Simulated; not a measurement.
Molecular dynamics on a 2×2×3 supercell (24 atoms) of AlN (CsCl type), relaxed with r2SCAN. Forces come from PBEsol in a plane-wave code: constant energy and volume (NVE), velocities drawn at 300 K, steps of 2 fs. Classical nuclei, no spin polarisation; a few dozen steps show the first response, not equilibrium. The structure comes from a prototype and may be hypothetical.

```yaml
crystal:
  lattice:
    - [5.1709192558, 0.0, 0.0]
    - [0.0, 5.1709192558, 0.0]
    - [0.0, 0.0, 7.7563788838]
  atoms:
    - { symbol: Al, position: [0.0, 0.0, 0.0] }
    - { symbol: "N", position: [0.25, 0.25, 0.1666666667] }
    - { symbol: Al, position: [0.0, 0.0, 0.3333333333] }
    - { symbol: "N", position: [0.25, 0.25, 0.5] }
    - { symbol: Al, position: [0.0, 0.0, 0.6666666667] }
    - { symbol: "N", position: [0.25, 0.25, 0.8333333333] }
    - { symbol: Al, position: [0.0, 0.5, 0.0] }
    - { symbol: "N", position: [0.25, 0.75, 0.1666666667] }
    - { symbol: Al, position: [0.0, 0.5, 0.3333333333] }
    - { symbol: "N", position: [0.25, 0.75, 0.5] }
    - { symbol: Al, position: [0.0, 0.5, 0.6666666667] }
    - { symbol: "N", position: [0.25, 0.75, 0.8333333333] }
    - { symbol: Al, position: [0.5, 0.0, 0.0] }
    - { symbol: "N", position: [0.75, 0.25, 0.1666666667] }
    - { symbol: Al, position: [0.5, 0.0, 0.3333333333] }
    - { symbol: "N", position: [0.75, 0.25, 0.5] }
    - { symbol: Al, position: [0.5, 0.0, 0.6666666667] }
    - { symbol: "N", position: [0.75, 0.25, 0.8333333333] }
    - { symbol: Al, position: [0.5, 0.5, 0.0] }
    - { symbol: "N", position: [0.75, 0.75, 0.1666666667] }
    - { symbol: Al, position: [0.5, 0.5, 0.3333333333] }
    - { symbol: "N", position: [0.75, 0.75, 0.5] }
    - { symbol: Al, position: [0.5, 0.5, 0.6666666667] }
    - { symbol: "N", position: [0.75, 0.75, 0.8333333333] }
kpoints:
  mp_grid: { grid: [4, 4, 2] }
hamiltonian:
  xc: pbesol
scf:
  occupations: { method: fermi_dirac, width: 0.026 }
md:
  ensemble: nve
  temperature: 300
  timestep: 2.0
  n_steps: 30
  initial_velocities: maxwell_boltzmann
  seed: 3463
```

Command: `dft run input.yaml --threads 4 --pin off --max-ram 3686MiB --backend cpu --events-out ev --progress --plain --runs-dir out`. It took 2.9 min on 4 threads of Arm Neoverse V1 (shared host); peak host memory 0.81 GiB.

```csv
step,t (fs),T (K),free energy F from step 0 (meV/atom),kinetic energy (meV/atom),largest force (eV/Å)
0,0,300,0.0,37.2,0.00
1,2,301,-0.1,37.3,0.37
2,4,305,-0.6,37.8,0.76
3,6,317,-2.0,39.3,1.18
4,8,345,-5.4,42.7,1.61
5,10,399,-12.0,49.5,2.07
6,12,498,-23.9,61.7,2.62
7,14,673,-45.6,83.3,3.29
8,16,948,-79.7,117.4,3.71
9,18,1325,-126.5,164.1,3.82
10,20,1785,-184.0,221.2,3.61
11,22,2286,-246.7,283.1,3.21
12,24,2751,-305.3,340.8,2.74
13,26,3085,-347.6,382.1,2.19
14,28,3189,-361.1,395.0,2.64
15,30,3021,-340.0,374.2,5.60
16,32,2652,-292.8,328.5,8.38
17,34,2264,-243.2,280.5,9.83
18,36,2056,-216.7,254.6,9.29
19,38,2123,-225.3,263.0,8.48
20,40,2441,-265.5,302.3,8.47
21,42,2902,-323.7,359.5,7.57
22,44,3370,-382.4,417.4,5.97
23,46,3735,-427.9,462.7,4.78
24,48,3961,-455.5,490.6,5.62
25,50,4068,-468.4,503.9,6.40
26,52,4087,-470.7,506.2,5.90
27,54,4025,-463.0,498.6,5.06
28,56,3898,-446.8,482.8,5.61
29,58,3760,-429.1,465.8,7.12
30,60,3691,-420.2,457.2,7.68
```

The temperature goes from 300 K to 3691 K in 60 fs. The free energy ends below that of the starting lattice, which is therefore no minimum: the cell is distorting and heats up. The conserved energy stays within 4.04 meV an atom. By the last step the atoms have moved 0.60 Å in the root mean square, the drift of the whole cell taken out, 1.26 Å at most.

Positions (Å) and forces (eV/Å) at step 30:
```
Al  -0.084  -0.288   0.224     1.301  -2.407  -0.082
N    1.760   1.477   1.409     2.601  -1.865   1.335
Al   0.260  -0.336   2.913     2.907   1.610  -3.577
N    0.881   1.273   4.383     0.020   1.877  -4.722
Al   0.018   0.216   5.334    -2.138  -1.453   1.019
N    1.023   0.521   6.717     3.002   2.504   3.260
Al   0.104   2.218  -0.172    -0.316  -0.048   0.678
N    0.966   3.652   1.316    -2.291   1.964  -1.420
Al   0.442   2.374   2.569    -2.230  -1.281  -1.091
N    1.616   3.749   3.603     2.399   0.973   1.557
Al  -0.474   2.887   5.187     0.810  -0.528  -0.087
N    1.139   3.323   6.343    -2.225  -0.795  -1.291
Al   2.722   0.300  -0.341    -3.358   1.485   4.172
N    4.392   1.010   1.341     1.143   2.422   1.978
Al   2.990  -0.089   2.284    -0.175   0.737  -0.701
N    3.363   1.498   3.880     1.457  -5.508   5.146
Al   2.374  -0.077   4.943     2.176   0.037  -0.305
N    3.513   2.517   6.538     1.281  -2.070   0.138
Al   2.524   2.891   0.291    -4.219  -1.914  -2.757
N    3.591   3.976   0.880     0.369   2.672   2.516
Al   2.769   2.446   2.722     1.051   4.627  -4.717
N    4.161   3.889   3.622    -0.215  -0.271   1.139
Al   2.239   2.457   5.164    -1.201  -0.330   0.782
N    3.903   5.130   6.327    -2.149  -2.436  -2.969
```
